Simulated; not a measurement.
**Structure search for In₂GeO₂**

All numbers below come from DFT PBE, scalar-relativistic, plane waves, PAW. Settings: cutoff 420 eV, Γ-centred meshes spaced at most about 0.3 Å⁻¹, and about 0.25 Å⁻¹ or finer for metals (2π included), Gaussian smearing. No spin polarisation.

The zero of energy is the elements' standard structures at the same level (O₂ as a molecule); no fitted shifts are applied.

These are static total energies at zero pressure. Larger cells and other orderings weren't all tried, so the list isn't exhaustive. No dispersion correction is applied, so the spacing and binding between layers, chains or molecules are poorly described (P3m1, I4/mmm at 16.0 Å³/atom), and this can change margins and order among such cells. Kohn–Sham gaps at this level usually fall short of measured ones.

Invented guesses were relaxed alike, and ends that match in structure were merged. ΔE counts from the first row. Coordination counts O atoms around Ge and In (those within 1.25 times the shortest such distance or 1.15 times the sum of covalent radii, 1.27 where that leaves under three; the shortest distance is added where it exceeds 1.18 times the sum of covalent radii; a slash parts the counts of unlike sites). The ends were matched against large subsets of the Crystallography Open Database and the Materials Project, so a missing match doesn't prove that a structure is unreported.

```
#            reached from  type and space group  atoms  Å³/atom             coordination  ΔE (meV/atom)  gap on mesh (eV)  in databases
1    Sn2Pd2Au type (P3m1)        P3m1 (No. 156)      5     20.5  In 1 from 2.5 Å/3, Ge 3              0              0.21      no match
2   Cs2HgO2 type (I4/mmm)      I4/mmm (No. 139)      5     16.0    In 5, Ge 2 from 3.0 Å             21              0.00      no match
3  LaSi2Ru2 type (I4/mmm)      I4/mmm (No. 139)      5     17.5    In 4, Ge 8 from 3.5 Å             50              0.00      no match
4             random cell      I4/mmm (No. 139)      5     25.7    In 2, Ge 8 from 3.5 Å            544              0.00      no match
```

The lowest: Space group P3m1 (No. 156), trigonal, a = 3.596 Å, c = 9.145 Å. Around In on its first site lies 1 O at 2.47 Å; In on its second site has 3 O at 2.18 Å and 1 Ge at 2.80 Å; around Ge lie 3 O at 2.08 Å and 1 In at 2.80 Å; O on its first site has 3 Ge at 2.08 Å and 1 In at 2.47 Å; around O on its second site lie 3 In at 2.18 Å. Its energy over the elements is −0.668 eV/atom. Whether it is stable depends on the other phases of the system, which aren't compared here. An observed structure of this formula, if there is one, may be missing.

```yaml
crystal:
  lattice:
    - [3.59622, 0.00000, 0.00000]
    - [-1.79811, 3.11442, 0.00000]
    - [0.00000, 0.00000, 9.14480]
  atoms:
    - { symbol: In, position: [0.66667, 0.33333, 0.88793] }
    - { symbol: In, position: [0.33333, 0.66667, 0.47838] }
    - { symbol: Ge, position: [0.33333, 0.66667, 0.17248] }
    - { symbol: O, position: [0.66667, 0.33333, 0.15855] }
    - { symbol: O, position: [0.00000, 0.00000, 0.55266] }
```

The second: Space group I4/mmm (No. 139), tetragonal, a = 3.211 Å, c = 15.542 Å. In is surrounded by 5 O at 2.27–2.34 Å, 4 In at 3.21 Å and 4 Ge at 3.35 Å; around Ge lie 2 O at 3.03 Å, 4 Ge at 3.21 Å and 8 In at 3.35 Å; O has 5 In at 2.27–2.34 Å, 4 O at 2.84 Å and 1 Ge at 3.03 Å. Counting O atoms around Ge and In, the first has In 1 from 2.5 Å/3, Ge 3 and the second has In 5, Ge 2 from 3.0 Å. Cells relaxed within their symmetry can be saddle points. Some types were kept out of the candidates beforehand, so the set may lack a known form.
